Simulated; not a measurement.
Method: DFT PBE, scalar-relativistic, plane waves, PAW. Settings: cutoff 420 eV, Γ-centred meshes spaced at most about 0.3 Å⁻¹ (2π included), Gaussian smearing. No spin polarisation.

Each guess is relaxed in cell and atoms at zero pressure, on a coarse mesh first where it starts far from rest and then on a converged one. The steps can't lower the symmetry of the start, but it can rise. Energies are static (0 K, no zero-point motion).

Two unrelaxed guesses for Na3BiH6:

Guess 1.

```cif
data_structure
_symmetry_space_group_name_H-M 'Fm-3m'
_symmetry_Int_Tables_number 225
_cell_length_a 8.3307
_cell_length_b 8.3307
_cell_length_c 8.3307
_cell_angle_alpha 90.000
_cell_angle_beta 90.000
_cell_angle_gamma 90.000
_cell_volume 578.15
loop_
_atom_site_label
_atom_site_type_symbol
_atom_site_symmetry_multiplicity
_atom_site_Wyckoff_symbol
_atom_site_fract_x
_atom_site_fract_y
_atom_site_fract_z
_atom_site_occupancy
Na1 Na 8 c 0.25000 0.25000 0.75000 1
Na2 Na 4 b 0.50000 0.00000 0.00000 1
Bi1 Bi 4 a 0.00000 0.00000 0.00000 1
H1 H 24 e 0.23117 0.00000 0.00000 1
```

Guess 2.

```cif
data_structure
_symmetry_space_group_name_H-M 'Im-3m'
_symmetry_Int_Tables_number 229
_cell_length_a 6.6505
_cell_length_b 6.6505
_cell_length_c 6.6505
_cell_angle_alpha 90.000
_cell_angle_beta 90.000
_cell_angle_gamma 90.000
_cell_volume 294.15
loop_
_atom_site_label
_atom_site_type_symbol
_atom_site_symmetry_multiplicity
_atom_site_Wyckoff_symbol
_atom_site_fract_x
_atom_site_fract_y
_atom_site_fract_z
_atom_site_occupancy
Na1 Na 6 b 0.50000 0.00000 0.00000 1
Bi1 Bi 2 a 0.00000 0.00000 0.00000 1
H1 H 12 e 0.24920 0.00000 0.00000 1
```

Task: Do they relax into the same structure? If not, which is lower?

Result: No. Guess 1 ends lower, by 118 meV/atom. Guess 1: Fm-3m at 14.5 Å³/atom → Fm-3m at 16.5 Å³/atom; Guess 2: Im-3m at 14.7 Å³/atom → Im-3m at 28.6 Å³/atom. Counting H atoms around Bi and Na (those within 1.25 times the shortest such distance or 1.15 times the sum of covalent radii; the shortest distance is added where it is long for a bond; a slash parts the counts of unlike sites), the end of guess 1 has Na 6/12 from 3.1 Å, Bi 6 and the end of guess 2 has Na 2, Bi 6. End of guess 1. Conventional cell: a = 8.704 Å. Na on a site of symmetry -43m is surrounded by 12 H at 3.08 Å; Bi has 6 H at 2.13 Å; H has 1 Bi at 2.13 Å, 1 Na at 2.23 Å, 8 H at 3.01–3.15 Å and 4 Na at 3.08 Å; 1 more site not described. End of guess 2. Conventional cell: a = 8.300 Å. Na has 2 H at 2.04 Å; Bi has 6 H at 2.11 Å; H is surrounded by 1 Na at 2.04 Å and 1 Bi at 2.11 Å.

Ends held by symmetry can be saddle points. Even the lowest of the cells shown lies +0.17 eV/atom against the elements. Spin–orbit coupling, which can matter for Bi, is left out. With hydrogen, zero-point motion can shift such differences by 10 meV/atom or more. Some structure types and database cells were kept out of the candidates from the start, so a known form may be missing.
